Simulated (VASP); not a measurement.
NbSiO4:

```
CELL_PARAMETERS angstrom
6.01542 0.04690 0.07243
0.07173 2.92139 4.05735
0.02723 -2.90639 4.04693
ATOMIC_POSITIONS crystal
Nb 0.75821 0.97623 0.00947
Nb 0.23734 0.94179 0.00813
Si 0.50428 0.60211 0.64010
Si 0.99097 0.32159 0.31391
O 0.28490 0.72808 0.77549
O 0.74698 0.75650 0.73933
O 0.50038 0.30763 0.75489
O 0.49303 0.74269 0.30149
O 0.22345 0.20592 0.23040
O 0.77544 0.19194 0.23791
O 0.99495 0.24362 0.70341
O 0.00950 0.68816 0.22489
```

The cell was built by a generator and needn't be a form met in nature.

```yaml
Program: VASP 6.6.1
Task: relaxation of cell and atoms
Functional: PBE
Potentials_or_basis: VASP PAW PBE potentials, release 64 (Nb_sv, Si, O)
Cutoff: 520 eV
k_mesh: 3 × 4 × 4
Occupations: gaussian, width 0.05 eV
Spin: no spin polarisation
```

At the start: pressure 8.1 GPa; volume 11.84 Å³/atom.

Problem. Where does the relaxation end?

Solution. Over 29 steps the energy falls by 289.9 meV/atom and the volume is 11.88 Å³/atom (+0.3 %); space group Amm2 (No. 38, to 0.05 Å).

The path:
| step | energy change (eV) | largest force (eV/Å) | pressure (GPa) | volume (Å³) |
| --- | --- | --- | --- | --- |
| 1 | 0.0000 | 14.1405 | 8.09 | 142.02 |
| 2 | 1.7341 | 13.2453 | 2.49 | 154.26 |
| 3 | -2.1910 | 4.0345 | -5.78 | 146.39 |
| 4 | -2.2667 | 4.0987 | -5.57 | 145.99 |
| 5 | -2.3493 | 3.7234 | -3.68 | 144.47 |
| 6 | -2.3657 | 3.9630 | -4.57 | 145.01 |
| 7 | -2.5867 | 6.3221 | 2.41 | 140.30 |
| 8 | -3.1292 | 2.9496 | -2.33 | 142.39 |
| 9 | -3.2686 | 2.3275 | 3.33 | 139.04 |
| 10 | -3.3555 | 0.8666 | 0.83 | 140.29 |
| 11 | -3.4152 | 0.4944 | 0.80 | 140.77 |
| 12 | -3.4174 | 0.6654 | 0.84 | 140.88 |
| 13 | -3.4508 | 0.4391 | -0.25 | 141.98 |
| 14 | -3.4508 | 0.4386 | -0.26 | 141.98 |
| 15 | -3.4649 | 0.1687 | -0.04 | 142.15 |
| 16 | -3.4652 | 0.2059 | 0.01 | 142.18 |
| 17 | -3.4693 | 0.1896 | 0.03 | 142.23 |
| 18 | -3.4695 | 0.2274 | 0.04 | 142.24 |
| 19 | -3.4732 | 0.1207 | 0.03 | 142.31 |
| 20 | -3.4743 | 0.1138 | 0.02 | 142.37 |
| 21 | -3.4763 | 0.0816 | 0.09 | 142.44 |
| 22 | -3.4764 | 0.1022 | 0.11 | 142.45 |
| 23 | -3.4777 | 0.0534 | -0.07 | 142.62 |
| 24 | -3.4777 | 0.0602 | -0.08 | 142.63 |
| 25 | -3.4783 | 0.0363 | -0.04 | 142.61 |
| 26 | -3.4783 | 0.0488 | -0.03 | 142.61 |
| 27 | -3.4786 | 0.0359 | 0.01 | 142.56 |
| 28 | -3.4786 | 0.0433 | -0.01 | 142.55 |
| 29 | -3.4788 | 0.0225 | 0.08 | 142.50 |

Final structure:
```
Nb Si O
1.0
     6.02240    0.00343    0.00208
     0.00006    2.86845    4.12431
    -0.00099   -2.86947    4.12319
Nb Si O
2 2 8
Direct
  0.76771 0.97445 0.99369
  0.23497 0.97442 0.99395
  0.50205 0.62020 0.63902
  0.00135 0.32524 0.34521
  0.28684 0.74267 0.76095
  0.71764 0.74190 0.76082
  0.50136 0.26552 0.77168
  0.50187 0.75163 0.28434
  0.21936 0.21012 0.23080
  0.78354 0.21005 0.23073
  0.00109 0.21366 0.69640
  0.00165 0.67641 0.23182
```

The PBE cell relaxation behind this (12 atoms in its input) took 36 min (wall time) on 2 MPI ranks of Intel Xeon Platinum 8375C (Ice Lake). Launch command: `mpirun -np 2 vasp_std > vasp.out`. The host was shared with other jobs, which can slow a run.
